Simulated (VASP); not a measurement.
# Nb₃Sn: relaxation of the cell

Nb₃Sn, Pm-3n (no. 223), 8 atoms in the cell. PBE; PAW potentials Sn_d_GW, Nb_sv_GW (PBE set).

What the run is for: choice of potentials; Relaxation passes: 2.

## Input

INCAR.step1:
```
  GGA = PE
  ISMEAR = 1
  SIGMA = 0.1
  LWAVE = False
  LCHARG = False
  NSW = 60
  PREC = Accurate
  LASPH = True
  LREAL = False
  ALGO = Normal
  EDIFF = 1E-7
  NELM = 120
  GGA_COMPAT = False
  IBRION = 2
  ISIF = 3
  EDIFFG = -0.005
  NELMIN = 4
  ENCUT = 540
  KPAR = 2
```

INCAR.step3, as INCAR.step1 but for:
```
- NSW = 60
- IBRION = 2
- ISIF = 3
- EDIFFG = -0.005
- NELMIN = 4
+ ISIF = 2
```

KPOINTS:
```
k-points
0
Gamma
  6 6 6
```

POSCAR.step1:
```
Nb3Sn
1.0
    5.2821000000      0.0000000000      0.0000000000
    0.0000000000      5.2821000000      0.0000000000
    0.0000000000      0.0000000000      5.2821000000
Sn Nb
2 6
Direct
    0.5000000000      0.5000000000      0.5000000000
    0.0000000000      0.0000000000      0.0000000000
    0.0000000000      0.5000000000      0.2500000000
    0.0000000000      0.5000000000      0.7500000000
    0.5000000000      0.2500000000      0.0000000000
    0.7500000000      0.0000000000      0.5000000000
    0.5000000000      0.7500000000      0.0000000000
    0.2500000000      0.0000000000      0.5000000000
```

Commands (each step's output is kept before the next begins):
```
cat potpaw_PBE.64/Sn_d_GW/POTCAR potpaw_PBE.64/Nb_sv_GW/POTCAR > POTCAR
cp INCAR.step1 INCAR
cp POSCAR.step1 POSCAR
mpirun -np 2 vasp_std > vasp.out
cp CONTCAR POSCAR
mpirun -np 2 vasp_std > vasp.out
cp CONTCAR POSCAR
cp INCAR.step3 INCAR
mpirun -np 2 vasp_std > vasp.out
```

## Result

- Volume (A^3): 149.549
- Pressure left (GPa): 0.01
- Ionic steps: 4
- SCF steps in all: 92

Ionic steps (each pass sets up its plane waves anew for its first cell):

| Pass | Step | Energy (eV) | Volume (A^3/atom) | Pressure (GPa) | SCF steps |
|---|---|---|---|---|---|
| 1 | 1 | -77.90448 | 18.4217 | 2.50 | 22 |
| 1 | 2 | -77.86586 | 19.2002 | -4.25 | 13 |
| 1 | 3 | -77.92117 | 18.6936 | -0.03 | 13 |
| 2 | 4 | -77.93461 | 18.6936 | 0.01 | 22 |

The volume after each pass is 18.6936, 18.6936 A^3/atom.

VASP 6.6.1 took 1560 s on 2 cores (Intel Xeon Platinum 8259CL @ 2.50GHz (Skylake/Cascade Lake)), a shared host.
